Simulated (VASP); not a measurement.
WCl4F2:

```
W Cl F
1.0
    -3.88991    3.88991    3.05391
     3.88991   -3.88991    3.05391
     3.88991    3.88991   -3.05391
W Cl F
1 4 2
Direct
  0.00000 0.00000 0.00000
  0.08366 0.91634 0.50000
  0.58366 0.08366 0.16732
  0.91634 0.41634 0.83268
  0.41634 0.58366 0.50000
  0.00000 0.50000 0.50000
  0.50000 0.00000 0.50000
```

The cell was built by a generator and needn't be a form met in nature.

- Program: VASP 6.6.1
- Task: relaxation of cell and atoms
- Functional: PBE
- Potentials or basis: VASP PAW PBE potentials, release 64 (W_sv, Cl, F)
- Cutoff: 520 eV
- k mesh: 3 × 3 × 3
- Occupations: gaussian, width 0.15 eV
- Spin: no spin polarisation

At the start: pressure -6.8 GPa; volume 26.41 Å³/atom.

**Question.** Where does the relaxation end?

**Answer.** Over 24 steps the energy falls by 946.4 meV/atom and the volume is 16.05 Å³/atom (-39.2 %); space group I4/mmm (No. 139, to 0.05 Å).

The path:
| step | energy change (eV) | largest force (eV/Å) | pressure (GPa) | volume (Å³) |
| --- | --- | --- | --- | --- |
| 1 | 0.0000 | 1.1248 | -6.84 | 184.84 |
| 2 | -1.8040 | 1.6214 | -5.43 | 156.06 |
| 3 | -0.2097 | 4.3485 | 56.40 | 85.88 |
| 4 | -2.7697 | 2.5637 | 0.61 | 132.20 |
| 5 | -3.0161 | 3.4276 | 13.99 | 109.82 |
| 6 | -3.0993 | 3.1482 | 8.59 | 116.23 |
| 7 | -3.9335 | 2.6892 | 9.58 | 111.52 |
| 8 | -4.7424 | 1.5232 | 21.91 | 97.16 |
| 9 | -5.8925 | 0.7395 | 7.48 | 106.45 |
| 10 | -6.1409 | 0.3115 | -3.04 | 118.20 |
| 11 | -6.1645 | 0.3816 | -1.13 | 115.55 |
| 12 | -6.1656 | 0.4012 | -0.86 | 115.14 |
| 13 | -6.2101 | 0.3985 | -0.70 | 114.79 |
| 14 | -6.3385 | 0.3312 | -0.13 | 113.69 |
| 15 | -6.5452 | 0.2055 | 1.32 | 111.28 |
| 16 | -6.2798 | 0.4844 | 6.23 | 105.66 |
| 17 | -6.5981 | 0.0674 | 2.06 | 109.95 |
| 18 | -6.5997 | 0.0082 | 2.61 | 109.37 |
| 19 | -6.6061 | 0.1317 | -0.92 | 113.58 |
| 20 | -6.6200 | 0.0877 | 0.49 | 111.65 |
| 21 | -6.6199 | 0.0722 | 0.71 | 111.49 |
| 22 | -6.6201 | 0.0884 | 0.93 | 111.55 |
| 23 | -6.6200 | 0.0797 | 0.79 | 111.60 |
| 24 | -6.6248 | 0.0444 | 0.02 | 112.37 |

Final structure:
```yaml
crystal:
  lattice:
    - [-3.00187, 3.00187, 3.11744]
    - [3.00187, -3.00187, 3.11744]
    - [3.00187, 3.00187, -3.11744]
  atoms:
    - { symbol: W, position: [0.00000, 0.00000, 0.00000] }
    - { symbol: Cl, position: [0.99876, 0.00124, 0.50000] }
    - { symbol: Cl, position: [0.49876, 0.99876, 0.99751] }
    - { symbol: Cl, position: [0.00124, 0.50124, 0.00249] }
    - { symbol: Cl, position: [0.50124, 0.49876, 0.50000] }
    - { symbol: F, position: [0.00000, 0.50000, 0.50000] }
    - { symbol: F, position: [0.50000, 0.00000, 0.50000] }
```

Caveat: the k mesh is coarse (spacing up to 0.44 Å⁻¹), so the values aren't converged; the volume moved by over 15 % at a fixed basis, so the end points are rough.

Time and hardware: the PBE cell relaxation behind this (7 atoms in its input) needed 2.7 min of wall time on 2 MPI ranks of Intel Xeon Platinum 8559C (Emerald Rapids). Launch command: `mpirun -np 2 vasp_std > vasp.out`. The host was shared, so the time is rough.
